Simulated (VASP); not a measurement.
# CdTe in VASP: a series of runs

The runs below take CdTe through single point, with PBE+D3(BJ).

All numbers are computed with VASP 6.6.1; they aren't measurements. Logs are shortened: lines on timing, memory, paths and dates and some standing lists are left out, and cuts for length are marked.

**1. Starting point**

The cell holds a sheet with vacuum, 2 atoms: a = 3.026 Å, b = 3.026 Å, c = 31.570 Å, α = 90.00°, β = 90.00°, γ = 90.00°.

The cell was built by a generator and needn't be a form met in nature.

**2. Single point, PBE+D3(BJ)**

Input file INCAR:

```
SYSTEM = CdTe
PREC     = Accurate       ! precision mode
ENCUT    = 520            ! plane-wave cutoff, eV
EDIFF    = 1E-7           ! SCF threshold, eV
ISMEAR   = 0              ! smearing method
SIGMA    = 0.1            ! smearing width, eV
LREAL    = .False.        ! projectors in reciprocal space
LASPH    = .True.         ! aspherical terms in the spheres
NELM     = 100            ! most SCF steps
ALGO     = Fast           ! electronic algorithm
ISIF     = 2              ! what is computed and relaxed
LWAVE    = .False.        ! write WAVECAR
LCHARG   = .False.        ! write CHGCAR
LDIPOL   = .True.       
IDIPOL   = 3            
DIPOL    = 0.5 0.5 0.285
GGA      = PE             ! functional
IVDW     = 12             ! dispersion correction
NBANDS   = 16             ! bands
```

Input file KPOINTS:

```
Automatic mesh
0
Gamma
  18 18 1
  0 0 0
```

Input file POSCAR:

```
CdTe
1.0
    3.0256845096      0.0000000000      0.0000000000
    0.0000000000      3.0256845096      0.0000000000
    0.0000000000      0.0000000000     31.5700002400
Cd Te
1 1
Direct
    0.0000000000      0.0000000000      0.2373700514
    0.0000000000      0.0000000000      0.3327914901
```

Potentials or basis: VASP PAW PBE potentials, release 64 (Cd, Te).

Started as:

```bash
$ cat potpaw_PBE.64/Cd/POTCAR potpaw_PBE.64/Te/POTCAR > POTCAR
$ mpirun -np 1 vasp_std > vasp.out
```

OUTCAR:

```text
SYSTEM = CdTe
   PREC = Accurate
   ENCUT = 520
   EDIFF = 1E-7
   ISMEAR = 0
   LREAL = .False.
   LASPH = .True.
   NELM = 100
   ISIF = 2
   GGA = PE
   IVDW = 12
 IVDW          = 12

 ion  position               nearest neighbor table
   1  0.000  0.000  0.237-   2 3.01
   2  0.000  0.000  0.333-   1 3.01

  LATTYP: Found a simple tetragonal cell.
 ALAT       =     3.0256845096
 C/A-ratio  =    10.4340026661

  Lattice vectors:

 A1 = (   3.0256845096,   0.0000000000,   0.0000000000)
 A2 = (   0.0000000000,   3.0256845096,   0.0000000000)
 A3 = (   0.0000000000,   0.0000000000,  31.5700002400)

Analysis of symmetry for initial positions (statically):
=====================================================================
 Subroutine PRICEL returns:
 Original cell was already a primitive cell.

 Routine SETGRP: Setting up the symmetry group for a
 simple tetragonal supercell.

 Subroutine GETGRP returns: Found  8 space group operations
 (whereof  8 operations were pure point group operations)
 out of a pool of 16 trial point group operations.

The static configuration has the point symmetry C_4v.

Analysis of symmetry for dynamics (positions and initial velocities):
=====================================================================
 Subroutine PRICEL returns:
 Original cell was already a primitive cell.

 Routine SETGRP: Setting up the symmetry group for a
 simple tetragonal supercell.

 Subroutine GETGRP returns: Found  8 space group operations
 (whereof  8 operations were pure point group operations)
 out of a pool of 16 trial point group operations.

The dynamic configuration has the point symmetry C_4v.

 Subroutine INISYM returns: Found  8 space group operations
 (whereof  8 operations are pure point group operations),
 and found     1 'primitive' translations

----------------------------------------------------------------------------------------

                                     Primitive cell

  volume of cell :     289.0160

  direct lattice vectors                    reciprocal lattice vectors
     3.025684510  0.000000000  0.000000000     0.330503725  0.000000000  0.000000000
     0.000000000  3.025684510  0.000000000     0.000000000  0.330503725  0.000000000
     0.000000000  0.000000000 31.570000240     0.000000000  0.000000000  0.031675641

  length of vectors
     3.025684510  3.025684510 31.570000240     0.330503725  0.330503725  0.031675641

  position of ions in fractional coordinates (direct lattice)
     0.000000000  0.000000000  0.237370051
     0.000000000  0.000000000  0.332791490

[... 87 lines left out ...]
   NELECT =      18.0000    total number of electrons
   NUPDOWN=      -1.0000    fix difference up-down
   EMIN   =  10.00;   EMAX   =-10.00  energy-range for DOS
   EFERMI =   0.00;   METHOD = LEGACY
   ISMEAR =     0;   SIGMA  =   0.10  broadening in eV -4-tet -1-fermi 0-gaus
   EFERMI_NEDOS =   21; number of points for ismear=-14 and -15
   IALGO  =     68    algorithm
   IMIX   =      4    mixing-type and parameters
     AMIX     =   0.40;   BMIX     =  1.00
     AMIX_MAG =   1.60;   BMIX_MAG =  1.00
  volume/ion in A,a.u.               =     144.51       975.19
  Fermi-wavevector in a.u.,A,eV,Ry     =   0.648921  1.226283  5.729389  0.421098
  Thomas-Fermi vector in A             =   1.717710
   LORBIT       =      0    0 simple, 1 ext, 2 COOP (PROOUT), +10 PAW based schemes
   GGA     = PE    functional components
   LHFCALC =     F    Hartree Fock is set to
   AEXX    =    0.0000 exact exchange contribution
   IVDW    =    12    specifies the selected vdW correction
   LEPSILON=     F    determine dielectric tensor
   LRPA    =     F    only Hartree local field effects (RPA)
 non-spin polarized calculation
 RMM-DIIS sequential band-by-band and
 Gauss-broadening in eV      SIGMA  =   0.10
  energy-cutoff  :      520.00
  volume of cell :      289.02
 maximum number of plane-waves:      7827
 NGX is ok and might be reduce to    24
   NGX = 11   NGY = 11   NGZ =117

 dipolmoment           0.000000      0.000000     -0.003504 electrons x Angstroem

 number of electron      18.0000003 magnetization

 dipolmoment           0.000000      0.000000      0.031702 electrons x Angstroem

 Free energy of the ion-electron system (eV)
  ---------------------------------------------------
  ext. energy  EPLUGINS =         0.00000000
  ---------------------------------------------------
  free energy    TOTEN  =        -3.66519913 eV

  energy without entropy =       -3.65896436  energy(sigma->0) =       -3.66208174

 E-fermi :  -2.5903     XC(G=0):  -2.3162

 val. band max:       -2.6024102714   @ k =   0.3333   0.3333   0.0000
 cond. band min:      -2.5879165826   @ k =   0.5000   0.1667   0.0000
 fundamental gap:      0.0144936888
 Fermi energy:        -2.5902916497

 k-point     1 :       0.0000    0.0000    0.0000
  band No.  band energies     occupation
      1     -15.9045      2.00000
      2     -11.8479      2.00000
      3     -11.5115      2.00000
      4     -10.8352      2.00000
      5     -10.8352      2.00000
      6     -10.6542      2.00000
[... 433 lines left out ...]
      3     -11.2180      2.00000
      4     -11.0017      2.00000
      5     -10.9411      2.00000
      6     -10.8597      2.00000
[... 8 lines left out ...]
     15       3.7748      0.00000
     16       4.0333      0.00000

 [... further k-points ...]

------------------------ aborting loop because EDIFF is reached ----------------------------------------

 vacuum level on the upper side and lower side of the slab       (xc-potential included)         0.301        -0.316

 Edisp (eV)   -0.55780

 E8    (eV) :    -0.2673

  FORCE on cell =-STRESS in cart. coord.  units (eV):
  Direction    XX          YY          ZZ          XY          YZ          ZX
  --------------------------------------------------------------------------------------
  -------------------------------------------------------------------------------------
  Total       0.02129     0.02129     0.03553     0.00000     0.00000     0.00000
  in kB       0.11802     0.11802     0.19694     0.00000     0.00000     0.00000
  external pressure =        0.14 kB  Pullay stress =        0.00 kB

 VOLUME and BASIS-vectors are now :
 -----------------------------------------------------------------------------
  energy-cutoff  :      520.00
  volume of cell :      289.02
      direct lattice vectors                 reciprocal lattice vectors
     3.025684510  0.000000000  0.000000000     0.330503725  0.000000000  0.000000000
     0.000000000  3.025684510  0.000000000     0.000000000  0.330503725  0.000000000
     0.000000000  0.000000000 31.570000240     0.000000000  0.000000000  0.031675641

 POSITION                                       TOTAL-FORCE (eV/Angst)
 -----------------------------------------------------------------------------------
      0.00000      0.00000      7.49377         0.000000     -0.000000     -0.012193
      0.00000      0.00000     10.50623         0.000000      0.000000      0.012193
 -----------------------------------------------------------------------------------
    total drift:                                0.000000      0.000000     -0.000134

  FREE ENERGIE OF THE ION-ELECTRON SYSTEM (eV)
  ---------------------------------------------------
  free  energy   TOTEN  =        -4.2229983791 eV

  energy  without entropy=       -4.2167636071  energy(sigma->0) =       -4.21988099

 vacuum level on the upper side and lower side of the slab         2.042         1.415
```

stdout:

```text
POSCAR found type information on POSCAR CdTe
 POSCAR found :  2 types and       2 ions
 scaLAPACK will be used
 LDA part: xc-table for (Slater+PW92), standard interpolation
 POSCAR, INCAR and KPOINTS ok, starting setup
 FFT: planning ... GRIDC
 FFT: planning ... GRID_SOFT
 FFT: planning ... GRID
 WAVECAR not read
 entering main loop
```

It took 3.6 min on 1 thread of Intel Xeon Platinum 8488C (Sapphire Rapids), shared host; peak memory 0.56 GiB.

Results:

| Property | Result |
| --- | --- |
| Free energy | -4.2230 eV |
| Largest force | 0.012 eV/Å |
| Band gap on the k mesh | none (metal or under the smearing width) |
| Dispersion energy per atom | -0.279 eV |

Forces on the atoms (eV/Å):
```
Cd   0.000  0.000 -0.012
Te   0.000  0.000  0.012
```

Levels at points of the mesh, in eV from the Fermi level:
```tsv
k point	band 6	band 7	band 8	band 9	band 10	band 11	band 12	band 13
(0.00, 0.00, 0.00)	-8.06	-5.95	-3.05	1.45	2.89	2.89	3.83	4.20
(0.50, 0.00, 0.00)	-8.16	-5.82	-2.54	-0.56	0.07	4.33	4.76	4.83
(0.50, 0.50, 0.00)	-7.74	-3.92	-3.92	-0.05	2.56	2.56	2.89	4.14
```

The run has no spin-orbit coupling, so splittings on Te are missing.

**3. Single point, PBE+D3(BJ)**

This run uses another cell than the first one, of 143.01 Å³/atom, 0.990 times its volume.

Input file INCAR:

```
  PREC = Accurate
  ENCUT = 520
  EDIFF = 1E-7
  ISMEAR = 0
  SIGMA = 0.1
  LREAL = False
  LASPH = True
  NELM = 100
  ALGO = Fast
  ISIF = 2
  LWAVE = False
  LCHARG = False
  LDIPOL = True
  IDIPOL = 3
  DIPOL = 0.5 0.5 0.285
  GGA = PE
  IVDW = 12
  NBANDS = 16
```

Input file KPOINTS:

```
regular mesh
0
Gamma
  18 18 1
```

Input file POSCAR:

```
CdTe
1.0
    3.0099930101      0.0000000000      0.0000000000
    0.0000000000      3.0099930101      0.0000000000
    0.0000000000      0.0000000000     31.5700002400
Cd Te
1 1
Direct
    0.0000000000      0.0000000000      0.2376424533
    0.0000000000      0.0000000000      0.3325190882
```

Potentials or basis: VASP PAW PBE potentials, release 64 (Cd, Te).

Started as:

```bash
$ cat potpaw_PBE.64/Cd/POTCAR potpaw_PBE.64/Te/POTCAR > POTCAR
$ mpirun -np 1 vasp_std > vasp.out
```

Run time: 4.8 min. Hardware: 1 thread of Intel Xeon Platinum 8488C (Sapphire Rapids), shared host; peak memory 0.56 GiB.

Results (log left out):

```yaml
Free_energy: -4.2207 eV
Largest_force: 0.057 eV/Å
Band_gap_on_the_k_mesh: none (metal or under the smearing width)
Dispersion_energy_per_atom: -0.283 eV
```

Forces in eV/Å, atoms in the order of the input:
```
Cd   0.000  0.000 -0.057
Te   0.000  0.000  0.057
```

Levels at points of the mesh, in eV from the Fermi level:
```csv
k point,band 7,band 8,band 9,band 10,band 11,band 12
"(0.00, 0.00, 0.00)",-6.03,-3.10,1.43,2.95,2.95,3.81
"(0.50, 0.00, 0.00)",-5.92,-2.57,-0.60,0.10,4.30,4.87
"(0.50, 0.50, 0.00)",-3.99,-3.99,-0.04,2.57,2.57,2.83
```

Spin-orbit coupling is left out, which matters for the levels of Te.
